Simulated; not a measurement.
Method: DFT PBE, scalar-relativistic, plane waves, PAW. All cells share a 420 eV cutoff and Γ-centred k meshes spaced at most about 0.3 Å⁻¹ (about 0.25 or finer for metals, 2π included). No spin polarisation.

All energies are static (0 K, no zero-point motion).

Compare these two cells of InGaTe3, each relaxed at this level.

A.

```cif
data_structure
_symmetry_space_group_name_H-M 'Pm-3m'
_symmetry_Int_Tables_number 221
_cell_length_a 5.4703
_cell_length_b 5.4703
_cell_length_c 5.4703
_cell_angle_alpha 90.000
_cell_angle_beta 90.000
_cell_angle_gamma 90.000
_cell_volume 163.69
loop_
_atom_site_label
_atom_site_type_symbol
_atom_site_symmetry_multiplicity
_atom_site_Wyckoff_symbol
_atom_site_fract_x
_atom_site_fract_y
_atom_site_fract_z
_atom_site_occupancy
In1 In 1 b 0.50000 0.50000 0.50000 1
Ga1 Ga 1 a 0.00000 0.00000 0.00000 1
Te1 Te 3 d 0.50000 0.00000 0.00000 1
```

B.

```cif
data_structure
_symmetry_space_group_name_H-M 'P6/mmm'
_symmetry_Int_Tables_number 191
_cell_length_a 6.3327
_cell_length_b 6.3327
_cell_length_c 5.5295
_cell_angle_alpha 90.000
_cell_angle_beta 90.000
_cell_angle_gamma 120.000
_cell_volume 192.04
loop_
_atom_site_label
_atom_site_type_symbol
_atom_site_symmetry_multiplicity
_atom_site_Wyckoff_symbol
_atom_site_fract_x
_atom_site_fract_y
_atom_site_fract_z
_atom_site_occupancy
In1 In 1 a 0.00000 0.00000 0.00000 1
Ga1 Ga 1 b 0.00000 0.00000 0.50000 1
Te1 Te 3 g 0.50000 0.00000 0.50000 1
```

**Question.** Which is lower in energy, and by how much?

**Answer.** A is lower, by 74 meV/atom. A has the cubic perovskite type, space group Pm-3m (No. 221), 32.7 Å³/atom and no gap on its mesh; B has space group P6/mmm (No. 191), 38.4 Å³/atom and no gap. Counting Te atoms around Ga and In (those within 1.25 times the shortest such distance or 1.15 times the sum of covalent radii; the shortest distance is added where it is long for a bond), A has In 12 from 3.9 Å, Ga 6 and B has In 12 from 4.2 Å, Ga 6 from 3.2 Å. The denser one is the lower, and pressure would at first widen the difference. Even the lower one lies +0.14 eV/atom against the reference forms of the elements (uncorrected), so neither is stable at this level. In A, In is surrounded by 12 Te at 3.87 Å; Ga is surrounded by 6 Te at 2.74 Å; Te has 2 Ga at 2.74 Å, 4 In at 3.87 Å and 8 Te at 3.87 Å. In B, around In lie 2 Ga at 2.76 Å; Ga is surrounded by 2 In at 2.76 Å and 6 Te at 3.17 Å; around Te lie 4 Te at 3.17 Å and 2 Ga at 3.17 Å. Both come from invented guesses. The lowest form computed isn't among them: it has space group R-3m (No. 166), 38.0 Å³/atom and lies 22 meV/atom below the best shown.

These runs have no spin–orbit coupling, which can matter for Te. Cells relaxed within their symmetry can be saddle points. Some candidate types were left out of the draw beforehand, so a known form may be missing.
